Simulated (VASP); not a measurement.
Input of a VASP 6.6.1 run:

Contents of INCAR:

```
SYSTEM = GeH
PREC = Accurate
ENCUT = 520
EDIFF = 1E-6
ISMEAR = 0
SIGMA = 0.05
LREAL = .FALSE.
LASPH = .TRUE.
NELM = 100
ALGO = Normal
ISIF = 2
LWAVE = .FALSE.
LCHARG = .FALSE.
```

The input KPOINTS:

```
regular mesh
0
G
  6 6 4
  0 0 0
```

POSCAR

```
GeH
1.0
    3.9865600000      0.0000000000      0.0000000000
   -1.9932800000      3.4524630000      0.0000000000
    0.0000000000      0.0000000000      4.7037620000
Ge H
2 2
Direct
    0.3333330000      0.6666670000      0.5769070000
    0.6666670000      0.3333330000      0.4230930000
    0.3333330000      0.6666670000      0.9054500000
    0.6666670000      0.3333330000      0.0945500000
```

Potentials or basis: VASP PAW LDA potentials, release 64 (Ge_d, H).

Launch:

```console
$ cat potpaw_LDA.64/Ge_d/POTCAR potpaw_LDA.64/H/POTCAR > POTCAR
$ mpirun -np 1 vasp_std > vasp.out
```

Question: Predict the largest force.

Answer: 0.020 eV/Å.

Question: Predict the pressure.

Answer: -0.3 GPa.

Question: What does it give for the band gap on the k mesh?

Answer: 0.89 eV, direct.

Forces in eV/Å, atoms in the order of the input:
```
Ge   0.000  0.000 -0.020
Ge   0.000  0.000  0.020
H    0.000  0.000  0.007
H    0.000  0.000 -0.007
```

A k mesh can miss the band edges.

Cost: the LDA single point behind this (4 atoms in its input) needed 16 s of wall time on one MPI rank of Intel Xeon Platinum 8488C (Sapphire Rapids). The host was shared with other jobs.
